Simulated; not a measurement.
All numbers below come from DFT PBE, scalar-relativistic, plane waves, PAW. All cells share a 420 eV cutoff and Γ-centred k meshes spaced at most about 0.3 Å⁻¹ (about 0.25 or finer for metals, 2π included). No spin polarisation in the final relaxations.

These are static total energies at zero pressure.

Two relaxed structures of Li₄Si:

A. Space group I-42m (No. 121), tetragonal, a = 5.785 Å, c = 5.748 Å. Li has 2 Si at 2.55–2.57 Å, 8 Li at 2.94–3.13 Å and 1 Li at 3.46 Å; Si is surrounded by 8 Li at 2.55–2.57 Å.

B. Space group Im-3m (No. 229), cubic, a = 5.929 Å. Around Li lie 2 Si at 2.57 Å and 6 Li at 2.96 Å; Si is surrounded by 8 Li at 2.57 Å.

Problem. Which would you expect to be lower, and how large is the difference?

Solution. A is lower, by 39 meV/atom. A has space group I-42m (No. 121), 19.2 Å³/atom and no gap on its mesh; B has space group Im-3m (No. 229), 20.8 Å³/atom and a gap of 0.35 eV. The denser one is the lower, and pressure would at first widen the difference. Both come from invented guesses.

Kohn–Sham gaps at this level usually fall short of measured ones. The zero gap of I-42m may come from the functional, which often closes small gaps. Cells relaxed within their symmetry can be saddle points. The I-42m cell of Li4Si came from shaking the Im-3m one.

Run times: of two of the runs behind this (PBE cell relaxation; inputs of 5 atoms), the shorter took 3.6 s of wall time and the longer 64 s, on one thread of AMD EPYC 9R14 (Zen 4). Launch command: `dft run input.yaml --threads 1 --pin off --max-ram 2560MiB --backend cpu --events-out ev --progress --plain --runs-dir out`. The hosts were shared, and the program was a development build.
